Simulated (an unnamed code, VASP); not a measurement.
# GaN (F-43m) in two plane-wave programs, part 2 of 3

One calculation is typed for both programs; each brings its own data sets. How far apart do they land? The cell is taken from a series of runs on this material, whose earlier steps may have relaxed, scaled, displaced or heated it; both programs get it as it stands.

VASP 6.6.1 and the unnamed code.

So far. Step 2 (VASP: single point, r2SCAN, pair 1): The run ends at a pressure of 1.73 GPa, with forces up to 0.15 eV/Å.

## 3. The unnamed code: single point, r2SCAN, pair 1

Level of this step: the unnamed code beside VASP: Kohn-Sham DFT, plane waves, r2SCAN (unnamed code).

The unnamed code runs on its PAW soft_1 files.

The same cell, functional, mesh and smearing now go to the unnamed code.

File input.yaml:

```yaml
crystal:
  lattice:
    - [0.0, 4.4981938865, 4.4981938865]
    - [4.4981938865, 0.0, 4.4981938865]
    - [6.7472908298, 6.7472908298, 0.0]
  atoms:
    - { symbol: Ga, position: [0.0, 0.0, 0.0] }
    - { symbol: "N", position: [0.125, 0.125, 0.0833333333] }
    - { symbol: Ga, position: [0.0, 0.0, 0.3333333333] }
    - { symbol: "N", position: [0.125, 0.125, 0.4166666667] }
    - { symbol: Ga, position: [0.0, 0.0, 0.6666666667] }
    - { symbol: "N", position: [0.125, 0.125, 0.75] }
    - { symbol: Ga, position: [0.0, 0.5, 0.0] }
    - { symbol: "N", position: [0.125, 0.625, 0.0833333333] }
    - { symbol: Ga, position: [0.0, 0.5, 0.3333333333] }
    - { symbol: "N", position: [0.125, 0.625, 0.4166666667] }
    - { symbol: Ga, position: [0.0, 0.5, 0.6666666667] }
    - { symbol: "N", position: [0.125, 0.625, 0.75] }
    - { symbol: Ga, position: [0.5, 0.0, 0.0] }
    - { symbol: "N", position: [0.625, 0.125, 0.0833333333] }
    - { symbol: Ga, position: [0.5, 0.0, 0.3333333333] }
    - { symbol: "N", position: [0.625, 0.125, 0.4166666667] }
    - { symbol: Ga, position: [0.5, 0.0, 0.6666666667] }
    - { symbol: "N", position: [0.625, 0.125, 0.75] }
    - { symbol: Ga, position: [0.5, 0.5, 0.0] }
    - { symbol: "N", position: [0.625, 0.625, 0.0833333333] }
    - { symbol: Ga, position: [0.5, 0.5, 0.3333333333] }
    - { symbol: "N", position: [0.625, 0.625, 0.4166666667] }
    - { symbol: Ga, position: [0.5, 0.5, 0.6666666667] }
    - { symbol: "N", position: [0.625, 0.625, 0.75] }
basis:
  ecutwfc: 500
  xc_grid: 2
hamiltonian:
  xc: r2scan
  pseudopotentials: { kind: paw, paw: { folder: soft_1 } }
kpoints:
  mp_grid: { grid: [1, 1, 1], shift: [0.25, 0.25, 0.25] }
scf:
  occupations: { method: fermi_dirac, width: 0.01 }
  max_iter: 80
```

On the command line:

```
dft run input.yaml --threads 4 --pin off --max-ram 7536MiB --backend cpu --events-out ev --progress --plain --runs-dir out
```

Numbers of over 12 decimals in the logs are rounded to 6 here.

What it wrote:

```text
Engine: dft, aarch64-unknown-linux-gnu
Pseudopotentials: kind: paw
Pseudopotential: Ga, paw, valence charge 13, recommended cutoff 500 eV (meta_gga), soft_1/Ga.paw
Pseudopotential: N, paw, valence charge 5, recommended cutoff 500 eV (meta_gga), soft_1/N.paw
Functional definition: r2SCAN
  parameter k0 = 0.174
  parameter k1 = 0.065
  parameter a1 = 4.9479
  exchange = r2scan_x(k0 = k0, k1 = k1, a1 = a1)
  correlation = r2scan_c
Crystal: 24 atoms, lattice volume = 273.046 Å³
Basis set: ecut = 500 eV, 6939 PW (Γ), exchange–correlation on 96×96×144 points (8 copies of the dense FFT grid, shifted against one another)
Bands: 132, of which v1, the nominal top of the filled ones, is band 108 counted from 1 (107 counted from 0)
Symmetry: 24 space group operations
Space group: F-43m (ITA 216), of the structure as read, at distance tolerance 6.5e-5 Å
k-points: 1
Non-local potential: Ga, projectors of the file, l = 0: 2, l = 1: 2, l = 2: 3, l = 3: 1
Non-local potential: N, projectors of the file, l = 0: 2, l = 1: 2, l = 2: 1
PAW form: soft (Blöchl's): semilocal exchange-correlation on the pseudo side does not see the compensation charge
PAW frozen core: Ga, regenerated for the run's functional (the file was generated under x = pbe(κ = 0.804, μ = 0.219515), c = pbe(β = 0.066725))
PAW frozen core: N, regenerated for the run's functional (the file was generated under x = pbe(κ = 0.804, μ = 0.219515), c = pbe(β = 0.066725))
PAW one-centre angular grid: Ga, 590 points (default); XC on 160 Gauss nodes
PAW one-centre angular grid: N, 302 points (default); XC on 160 Gauss nodes
Initial density: superposition of atomic densities (chi_scale 0.1, normalization cell, long waves kept (reshape's long-wave potential 0.00 eV rms))
Initial wavefunctions: pseudopotential atomic-orbital guess
Functional: x = r2scan, c = r2scan; τ floored in thin density (d = 2e-4 eV/Å³)
SCF iter   1: F=—  HF=-50119.899318 eV  |F-HF|=—  |Δ(HF+E_count)|=         —  Δρ=1.19e-1  dr2=3.15e1  dr2_τ=3.69e0  ethr=3.10e-3  ⟨swp⟩=5.0  Hψ=405  notcnv=0  defer=3
preconditioner: auto → Resta (q_TF=auto, 2.624 Å⁻¹)  ε∞=4.5  [insulator: Δε(μ)=3.849 eV  Ē_g=17.754 eV  σ=0.010 eV  W_gap=1.00  n_scr=84 (ndim 8)  ℏωp=33.0 eV  f_vac=0.000  D(μ)=0.00/eV (n_scr^D=0)  ε∞_Penn≈4.5]
SCF iter   2: F=—  HF=-50113.223630 eV  |F-HF|=—  |Δ(HF+E_count)|=    6.68e0  Δρ=5.29e-2  dr2=4.29e0  dr2_τ=4.69e-1  ethr=3.10e-3  ⟨swp⟩=3.0  Hψ=267  notcnv=0  defer=20
SCF iter   3: F=—  HF=-50113.732772 eV  |F-HF|=—  |Δ(HF+E_count)|=   5.09e-1  Δρ=1.84e-2  dr2=6.92e-1  dr2_τ=4.63e-2  ethr=1.99e-3  ⟨swp⟩=2.0  Hψ=116  notcnv=0  defer=13
automatic band count: iteration 3 solves 125 bands in place of 132: the levels show a gap, and the empty bands left out lie too high to hold charge; the band table lists the bands solved (type scf.n_extra_bands for more)
SCF iter   4: F=—  HF=-50113.705178 eV  |F-HF|=—  |Δ(HF+E_count)|=   2.76e-2  Δρ=3.38e-3  dr2=2.14e-2  dr2_τ=1.18e-3  ethr=3.20e-4  ⟨swp⟩=3.0  Hψ=224  notcnv=0  defer=13
SCF iter   5: F=—  HF=-50113.724656 eV  |F-HF|=—  |Δ(HF+E_count)|=   1.95e-2  Δρ=2.17e-3  dr2=7.40e-3  dr2_τ=2.37e-4  ethr=9.89e-6  ⟨swp⟩=2.0  Hψ=223  notcnv=0  defer=13
SCF iter   6: F=—  HF=-50113.717311 eV  |F-HF|=—  |Δ(HF+E_count)|=   7.35e-3  Δρ=3.34e-4  dr2=3.24e-4  dr2_τ=1.05e-5  ethr=3.43e-6  ⟨swp⟩=2.0  Hψ=223  notcnv=0  defer=13
SCF iter   7: F=—  HF=-50113.717389 eV  |F-HF|=—  |Δ(HF+E_count)|=   7.81e-5  Δρ=1.01e-4  dr2=2.54e-5  dr2_τ=1.20e-6  ethr=1.50e-7  ⟨swp⟩=2.0  Hψ=219  notcnv=0  defer=13
SCF iter   8: F=—  HF=-50113.717334 eV  |F-HF|=—  |Δ(HF+E_count)|=   5.54e-5  Δρ=1.73e-5  dr2=6.65e-7  dr2_τ=2.33e-8  ethr=1.18e-8  ⟨swp⟩=2.0  Hψ=232  notcnv=0  defer=13
SCF iter   9: F=-50113.717334 eV  HF=-50113.717334 eV  |F-HF|=1.66e-8  |Δ(HF+E_count)|=   4.66e-7  Δρ=3.90e-6  dr2=2.42e-8  dr2_τ=5.22e-10  ethr=1.26e-10  ⟨swp⟩=3.0  Hψ=238  notcnv=0
SCF 1 converged in 9 iterations: F = -50113.717334 eV  dr2 = 2.42e-8
  greatest PAW one-centre occupation: 0.994 electrons in one spin orbital (limit 2), on the Ga atom at site 22 (counted from 0), in its partial waves of l = 2
SCF converged after 9 iterations
Free energy (F): -50113.717334 eV
Harris-Foulkes:  -50113.717334 eV  (|F-HF|=1.66e-8)
Internal energy: -50113.717334 eV  (E = F + TS)
E sigma→0 (E₀):  -50113.717334 eV
Fermi energy:    11.061362 eV
--- Per-component energies (eV) ---
  E_band       = -176.460432
  E_kinetic    = 2891.830526
  E_local      = -16956.862570  (includes V_loc(G=0)·N_el)
  E_nonlocal   = -635.320991
  E_hartree    = 10771.988739
  E_xc         = -1389.765103
  E_vxc        = -1679.526453  (∫ρ·V_xc dr)
  E_paw        = -25700.879320  (= ΣΔE_a)
  E_vpaw       = -5432.107049  (= ΣTr[D̂ρ^β])
  E_aug_tail   = 0.000193  (compensation charges beyond the density's cutoff)
  E_vtau       = 91.543218  (kinetic-family band-sum trace: ∫τ·v_τ [+ j·A + Jᵃ·Aᵃ] dr)
  E_ewald      = -19086.517247
  E_core_change = -8.191562  (= ΣΔE_core)
  E_smearing   = -0.000000  (= −TS)
  E_closure    = -0.000000  (closes the sum)
  Σ components = -50113.717334   (vs F -50113.717334, Δ=0.00e0)
```

Run time: 4.4 s. Hardware: 4 threads of Arm Neoverse N1, shared host; peak memory 0.62 GiB.

The column dr2 measures how far the density is from self-consistency, as an energy; F and HF (Harris–Foulkes) agree once it is small.

## 4. Side by side

Known differences besides the potentials themselves: VASP keeps PBE cores, the unnamed code makes them for the functional; the cutoff is 500 eV in the unnamed code and 580 eV in VASP. Total energies have different zeros and are not compared.

Both answers:

| quantity | unnamed code | VASP | difference |
| --- | --- | --- | --- |
| gap on the k mesh (eV) | 3.389 | 3.379 | +0.011 |

A gap on the mesh is an upper bound, since the band edges may lie between its points.

## 5. The unnamed code: single point, r2SCAN, pair 2

A single point takes one fixed geometry, so differences don't come from the geometry; what else differs is listed under the comparison. This pair takes another composition, Ga12N11, with 23 atoms.

The cell is taken from a series of runs on this material, whose earlier steps may have relaxed, scaled, displaced or heated it; both programs get it as it stands.

File input.yaml:

```yaml
crystal:
  checkpoint: "../qp3.relax.run"
  host: checkpoint
total_charge: 3
basis:
  ecutwfc: 500
  xc_grid: 2
hamiltonian:
  xc: r2scan
  pseudopotentials: { kind: paw, paw: { folder: soft_1 } }
kpoints:
  mp_grid: { grid: [2, 2, 2], shift: [0.5, 0.5, 0.5] }
scf:
  occupations: { method: fixed }
  max_iter: 100
output:
  forces: true
  eigenvalues: true
  charged_corrections:
    epsilon: 6.0
    static_epsilon: 10.56
    defect_position: [0.625, 0.625, 0.416667]
  eigenstates: { localisation: true }
  populations: true
checkpoint:
  read: "../qp3.relax.run"
  write: "../qp3.point.run"
  compress: false
  write_wavefunctions: false
  write_every: 100000
```

What it wrote:

```text
crystal.checkpoint: the structure is that of <dir>, a `relax` run, at its step 6: its result, under r2scan at a charge of 3 e; 23 atoms read, 0 with a starting moment; crystal.structure_sha256 for this input is
[...]
Crystal: 23 atoms, lattice volume = 273.046 Å³
Basis set: ecut = 500 eV, 6939 PW (Γ), exchange–correlation on 96×96×144 points (8 copies of the dense FFT grid, shifted against one another)
[...]
--- Löwdin populations: 23 sites ---
  site symbol       q [e]
     0     Ga     12.0630
     1      N      5.7490
     2     Ga     12.0525
     3      N      5.7102
     4     Ga     12.0543
     5      N      5.7503
     6     Ga     12.0645
     7      N      5.7163
[...]
19      N      5.7163
    20     Ga     12.0550
    21     Ga     12.0608
    22      N      5.7158
  spilling = 0.001528 (of n_electrons = 208.000000)
[key lines of the parts left out:]
SCF converged after 2 iterations
Free energy (F): -49758.250149 eV
Fermi energy:    8.838877 eV
```

Wall time 5.9 s (4 threads of Arm Neoverse V2, shared host); peak memory 1.1 GiB.

## 6. VASP: single point, r2SCAN, pair 2

The same cell, functional and mesh now go to VASP, with its own data sets.

File INCAR:

```
SYSTEM = Ga12N11
PREC = Accurate
ENCUT = 580
EDIFF = 1E-06
NELM = 120
ISMEAR = 0
SIGMA = 0.01
LREAL = .FALSE.
ALGO = Normal
METAGGA = R2SCAN
LASPH = .TRUE.
NELECT = 208
NBANDS = 128
LORBIT = 11
LWAVE = .FALSE.
LCHARG = .FALSE.
ISIF = 2
ISYM = 0
GGA_COMPAT = .FALSE.
EFERMI = MIDGAP
LMIXTAU = .TRUE.
KPAR = 4
```

File POSCAR:

```
Ga12N11
1.0
    0.0000000000      4.4981938865      4.4981938865
    4.4981938865      0.0000000000      4.4981938865
    6.7472908298      6.7472908298      0.0000000000
Ga N
12 11
Direct
    0.0054616133      0.0029513782      0.9958094204
    0.0045378313      0.0020275961      0.3262271432
    0.0017142059      0.9992039708      0.6695260633
    0.0004729794      0.4957389428      0.0006396984
    0.0503068474      0.4850565917      0.3177446243
    0.0033059353      0.4928899406      0.6691724040
    0.4982491780      0.9979627442      0.0006396984
    0.4875668269      0.0477966123      0.3177446243
    0.4954001758      0.0007957002      0.6691724040
    0.5049578790      0.5024476438      0.9962685455
    0.4861446856      0.4836344504      0.3204761761
    0.4767863336      0.4742760984      0.7135202203
    0.1274791662      0.1249689310      0.0810399144
    0.1239470890      0.1214368538      0.4171554753
    0.1266900843      0.1241798492      0.7488041842
    0.1231693237      0.6272096145      0.0809836274
    0.1232738819      0.6265776485      0.4171854118
    0.1244014724      0.6268693333      0.7473342883
    0.6297198497      0.1206590885      0.0809836274
    0.6290878837      0.1207636467      0.4171854118
    0.6293795685      0.1218912372      0.7473342883
    0.6286831931      0.6261729579      0.0831638780
    0.6287691462      0.6262589110      0.7479337618
```

File KPOINTS:

```
Points of the shifted mesh
8
Reciprocal
 0.2500000000  0.2500000000  0.2500000000 1
 0.2500000000  0.2500000000  0.7500000000 1
 0.2500000000  0.7500000000  0.2500000000 1
 0.2500000000  0.7500000000  0.7500000000 1
 0.7500000000  0.2500000000  0.2500000000 1
 0.7500000000  0.2500000000  0.7500000000 1
 0.7500000000  0.7500000000  0.2500000000 1
 0.7500000000  0.7500000000  0.7500000000 1
```

PAW data sets: Ga_d and N (PBE family, release 64).

On the command line:

```
mpirun -np 4 vasp_std
```

What it wrote:

```text
[banner, memory and clock lines left out]
running    4 mpi-ranks, on    1 nodes
[...]
[... a notice as in an earlier step ...]

 [... a notice as in an earlier step ...]

 LDA part: xc-table for (None), standard interpolation
 POSCAR, INCAR and KPOINTS ok, starting setup
[...]
entering main loop
       N       E                     dE             d eps       ncg     rms          rms(c)
DAV:   1     0.329070004353E+04    0.32907E+04   -0.88003E+04  2280   0.332E+03
DAV:   2     0.612417205198E+03   -0.26783E+04   -0.24964E+04  2048   0.963E+02
DAV:   3    -0.203259756443E+03   -0.81568E+03   -0.75871E+03  2472   0.319E+02
DAV:   4    -0.310788410000E+03   -0.10753E+03   -0.10438E+03  2392   0.118E+02
DAV:   5    -0.321384819742E+03   -0.10596E+02   -0.10521E+02  3088   0.375E+01BRMIX: very serious problems
 the old and the new charge density differ
 old charge density:   211.00000 new  208.00000
BRMIX: very serious problems
 the old and the new charge density differ
 old charge density:   211.00000 new  208.00000
BRMIX: very serious problems
 the old and the new charge density differ
 old charge density:   211.00000 new  208.00000
BRMIX: very serious problems
 the old and the new charge density differ
 old charge density:   211.00000 new  208.00000
    0.235E+01
DAV:   6    -0.281381438372E+03    0.40003E+02   -0.54264E+01  3272   0.676E+01    0.772E+00
DAV:   7    -0.265645671985E+03    0.15736E+02   -0.16135E+01  2480   0.182E+01    0.537E+00
DAV:   8    -0.276875282288E+03   -0.11230E+02   -0.62847E+00  2480   0.287E+01    0.300E+00
DAV:   9    -0.265447922652E+03    0.11427E+02   -0.23457E+00  2320   0.887E+00    0.123E+00
[...]
DAV:  21    -0.267173914130E+03   -0.15859E-04   -0.16085E-05  2624   0.298E-02    0.535E-03
DAV:  22    -0.267173924661E+03   -0.10531E-04   -0.25746E-06  1840   0.544E-02    0.441E-03
DAV:  23    -0.267173925195E+03   -0.53420E-06   -0.36592E-06  1856   0.258E-02
   1 F= -.26717393E+03 E0= -.26717393E+03  d E =0.000000E+00
```

Hardware: 4 MPI ranks of Intel Xeon 6975P-C (Granite Rapids), shared host.

OUTCAR, selected parts (step 6):

```text
  Total      -20.4920956    -20.4760248    -21.6578013     -0.7745363      0.4333035      0.4607932
  in kB     -120.2433833   -120.1490832   -127.0835036     -4.5448191      2.5425356      2.7038395
  external PRESSURE =    -122.4919900 kB  Pullay stress =       0.0000000 kB

 POSITION                                       TOTAL-FORCE (eV/Angst)
 -----------------------------------------------------------------------------------
      6.73229      6.74358      0.03784         0.005599      0.006423     -0.008695
      2.21027      2.22156      0.02953         0.006223     -0.006854     -0.013995
      9.01210      4.52520      4.50232         0.011758     -0.004361      0.012508
      2.23425      0.00644      2.23206        -0.011100      0.003657      0.005204
      4.32579      2.37021      2.40817         0.028125     -0.012837     -0.033476
      6.73222      4.52997      2.23199        -0.003829     -0.000828     -0.015646
      4.49335      2.24554      6.73025        -0.002164     -0.008764      0.016583
      2.35891      4.33709      2.40817        -0.017555      0.025370     -0.027267
      4.51868      6.74351      2.23199        -0.004452     -0.006255      0.002624
      8.98222      8.99351      4.53151         0.014850      0.006408     -0.010673
      4.33783      4.34912      4.36225         0.027631      0.037989      0.019369
      6.94771      6.95901      4.27806        -0.025516     -0.017078      0.018056
      1.10893      1.12023      1.13556        -0.007067     -0.001812      0.007042
      3.36092      3.37221      1.10378         0.005456      0.007798     -0.044856
[...]
-----------------------------------------------------------------------------------
    total drift:                                0.028927     -0.008084     -0.034498

  FREE ENERGIE OF THE ION-ELECTRON SYSTEM (eV)
  ---------------------------------------------------
  free  energy   TOTEN  =      -267.1739251953 eV

  energy  without entropy=     -267.1739251953  energy(sigma->0) =     -267.17392520

[... 1 part as in an earlier step ...]

[... 2 further parts left out ...]
[key lines of the parts left out:]
E-fermi :   4.8476
```

The cell is charged against a uniform background.

The run ends at a pressure of -12.25 GPa, with forces up to 0.051 eV/Å.

## 7. Comparison

What differs besides the data sets and the points named for the pairs above, as far as they apply: fixed occupations in the unnamed code, narrow Gaussian smearing in VASP. Total energies have different zeros and are not compared.

Both answers:

| quantity | unnamed code | VASP | difference |
| --- | --- | --- | --- |
| gap on the k mesh (eV) | 0.626 | 0.612 | +0.013 |

The largest component of a force difference here is 48 meV/Å. A gap on the mesh is an upper bound, since the band edges may lie between its points. The cell carries a charge of +3 e against a uniform background, so its pressure also hangs on how the neutralising background is counted, and in a defect's cell a gap may be the spacing between its levels.

[end of part 2 of 3]

[Lines on the potential files, build, host, timing and source positions are cut from VASP's logs without a mark.]

[Logs are printed without paths, hosts, clocks, repeated set-up lines and the standing remarks that a program may print on its own settings, such as how far it seeks lower states.]

[Hosts, paths, dates, database ids (printed as entryN), source tags and the programs' standing remarks are cut or masked in the printed files.]

[VASP runs that did not converge can be left out without a line of their own.]
